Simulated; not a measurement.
Method: DFT PBE, scalar-relativistic, plane waves, PAW. Cutoff 420 eV, Γ-centred meshes of about 0.25 Å⁻¹ or finer for metals and 0.3 Å⁻¹ for insulators (2π included), Gaussian smearing. No spin polarisation.

Temperature and zero-point effects are left out.

Two forms of Si₂WC₃ were relaxed alike.

1.

```cif
data_structure
_symmetry_space_group_name_H-M 'Cmc2_1'
_symmetry_Int_Tables_number 36
_cell_length_a 9.8300
_cell_length_b 5.6610
_cell_length_c 4.8257
_cell_angle_alpha 90.000
_cell_angle_beta 90.000
_cell_angle_gamma 90.000
_cell_volume 268.53
loop_
_atom_site_label
_atom_site_type_symbol
_atom_site_symmetry_multiplicity
_atom_site_Wyckoff_symbol
_atom_site_fract_x
_atom_site_fract_y
_atom_site_fract_z
_atom_site_occupancy
Si1 Si 8 b 0.83008 0.65543 0.51350 1
W1 W 4 a 0.00000 0.84786 0.94381 1
C1 C 8 b 0.81942 0.66195 0.89830 1
C2 C 4 a 0.00000 0.21313 0.90158 1
```

2.

```cif
data_structure
_symmetry_space_group_name_H-M 'Imm2'
_symmetry_Int_Tables_number 44
_cell_length_a 3.0540
_cell_length_b 9.6316
_cell_length_c 4.6419
_cell_angle_alpha 90.000
_cell_angle_beta 90.000
_cell_angle_gamma 90.000
_cell_volume 136.54
loop_
_atom_site_label
_atom_site_type_symbol
_atom_site_symmetry_multiplicity
_atom_site_Wyckoff_symbol
_atom_site_fract_x
_atom_site_fract_y
_atom_site_fract_z
_atom_site_occupancy
Si1 Si 4 d 0.00000 0.33300 0.00387 1
W1 W 2 a 0.00000 0.00000 0.97314 1
C1 C 4 d 0.00000 0.18054 0.74062 1
C2 C 2 b 0.50000 0.00000 0.28788 1
```

Task: Which form is favoured at zero pressure, and by what margin per atom?

Result: Cell 1 is lower, by 12 meV/atom. Cell 1 has Si and W ordered on wurtzite sites, space group Cmc2_1 (No. 36), 11.2 Å³/atom and no gap on its mesh; cell 2 has Si and W ordered on zinc blende sites, space group Imm2 (No. 44), 11.4 Å³/atom and no gap. Counting C atoms around Si and W (those within 1.25 times the shortest such distance or 1.15 times the sum of covalent radii; a plus sign parts nearer from farther groups), cell 1 has Si 4, W 4+1 and cell 2 has Si 4, W 4. Even the lower one lies +0.31 eV/atom against the reference forms of the elements (uncorrected), so neither is stable at this level. Both come from trial cells of a structure search, whose lowest cell (P3m1, 10.6 Å³/atom) lies 167 meV/atom below the lower of the two.

The k mesh leaves some 4 meV/atom of noise in the energy of each metallic cell. Spin–orbit coupling, which can matter for W, is left out. Cells relaxed within their symmetry can be saddle points. Some candidate types were left out of the draw beforehand, so a known form may be missing.

Cost: 3 of the runs behind this (PBE cell relaxation; inputs of 6 to 12 atoms) needed 22 s to 2.4 min of wall time each, on one thread of Intel Xeon 6975P-C (Granite Rapids). Launch command: `dft run input.yaml --threads 1 --pin off --max-ram 2560MiB --backend cpu --events-out ev --progress --plain --runs-dir out`. The hosts were shared with other jobs. The program was a development build.
